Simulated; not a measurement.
What strain does to LaYN2 (ordering on rocksalt)

LaYN2 as one 4-atom ordering (P4/mmm) on the rocksalt lattice, relaxed with r2SCAN in a plane-wave code. Space group P4/mmm (No. 123), tetragonal; a = 3.620 Å, c = 5.116 Å in the conventional setting, 16.76 Å³ an atom. Y has 6 N at 2.56 Å; N has 2 Y at 2.56 Å and 4 La at 2.56 Å; La has 6 N at 2.56 Å; N has 2 La at 2.56 Å and 4 Y at 2.56 Å.

The axes x, y and z are those of this cell:
```yaml
crystal:
  lattice:
    - [3.62033, 0.00000, 0.00000]
    - [0.00000, 3.62033, 0.00000]
    - [0.00000, 0.00000, 5.11602]
  atoms:
    - { symbol: Y, position: [0.00000, 0.00000, 0.00000] }
    - { symbol: N, position: [0.00000, 0.00000, 0.50000] }
    - { symbol: La, position: [0.50000, 0.50000, 0.50000] }
    - { symbol: N, position: [0.50000, 0.50000, 0.00000] }
```

Unstrained: HSE06 gives a direct gap of 0.518 eV at M. A second conduction valley, at Γ, lies only 0 meV higher, so their order isn't settled. Meshes: HSE06 6×6×4. Strains are changes of length per length, and xy shears are angles. After each strain the atoms were relaxed again with r2SCAN within the symmetry that the strain leaves, so tilts or polar shifts that break it weren't tested; points keep the names that they have in the unstrained zone. The cell comes from a prototype generator: it can be a known phase or a hypothetical one. Spin polarisation is off.

Changes of the least gap in eV (an overlap counts as a negative gap):
```
                                                       strain  volume change (%)  space group   HSE06
epitaxial +1.81 % in the xy plane, free normal strain -1.13 %               +2.5       P4/mmm  +0.087
                 xy shear, engineering strain (angle) -1.36 %                0.0         Cmmm  -0.072
```

Epitaxial +1.81 % in the xy plane, free normal strain -1.13 %. HSE06: the gap goes from 0.518 to 0.605 eV (+0.087 eV); the edges move from M to M → Γ.

Xy shear, engineering strain (angle) -1.36 %. HSE06: the gap goes from 0.518 to 0.446 eV (-0.072 eV).

Spin-orbit coupling is left out.

The meshes of the hybrids are coarse, so their gaps aren't converged to the digits shown.

Time and hardware: 6 timed runs behind this (inputs of 4 atoms) took 4.3 s to 2.3 min of wall time each (median 27 s), on 2 to 4 threads of Arm Neoverse V1 (where recorded). For example: r2SCAN relaxation, 15 s on 2 threads; HSE06 single point (3 runs), 39 s to 2.3 min each on 2 to 4 threads. Launch command of the longest: `dft run input.yaml --threads 2 --pin off --max-ram 2211MiB --backend cpu --events-out ev --progress --plain --runs-dir out`. The times give a sense of scale, and aren't a controlled comparison. Some hosts were shared, so the times are rough. The program was a development build.
